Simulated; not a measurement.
A relaxed cell of Sb2O5 is given with its symmetry left out. The cell was found from a structure generator's guess, not taken from experiment.

Computed with DFT PBE, scalar-relativistic, plane waves, PAW. Cutoff 420 eV, Γ-centred mesh, Gaussian smearing, no spin polarisation.

```
CELL_PARAMETERS angstrom
4.74679 -2.44701 0.00000
4.74679 2.44701 0.00000
-1.72102 0.00000 4.64192
ATOMIC_POSITIONS crystal
Sb 0.29392 0.30713 0.79420
Sb 0.69287 0.70608 0.20580
O 0.90292 0.47097 0.53299
O 0.52903 0.09708 0.46701
O 0.06253 0.62588 0.11567
O 0.37412 0.93747 0.88433
O 0.63767 0.36233 0.00000
```

The zero of energy is the elements' standard structures at the same level (O₂ as a molecule); no fitted shifts are applied.

(1) What space group does it have?

(2) What is its formation energy per atom?

(3) Is it a metal?

## Answers

(1) C2 (No. 5). Conventional cell: a = 9.494 Å, b = 4.894 Å, c = 4.951 Å, β = 110.3°. Sb is surrounded by 5 O at 1.93–2.01 Å; O on a site of symmetry 1 has 2 Sb at 1.93–1.99 Å; O on a second site of symmetry 1 is surrounded by 2 Sb at 1.93–2.01 Å; O on a site of symmetry 2 has 2 Sb at 1.94 Å.

(2) −1.088 eV/atom. A negative formation energy is needed for stability but isn't enough: competing phases decide.

(3) No, the gap on the 6×6×6 mesh is 1.10 eV.

The last run used a 6×6×6 mesh for its 7-atom cell and Gaussian smearing of 0.02 eV. These runs have no spin–orbit coupling, which can matter for Sb. Kohn–Sham gaps at this level usually fall short of measured ones. The missing spin–orbit coupling can work the other way here. This cell was reached by moving the atoms of another relaxed cell at random and relaxing again, last within the group found; it had no such test of its own.

Wall-clock times with 7 atoms in the input, where recorded: PBE single point, 10 s; PBE cell relaxation (2 runs), 90 s to 2.4 min each. They ran on one thread of Arm Neoverse V1. Launch command: `dft run input.yaml --threads 1 --pin off --max-ram 2560MiB --backend cpu --events-out ev --progress --plain --runs-dir out`. This isn't a like-for-like benchmark. The hosts were shared, and the program was a development build.
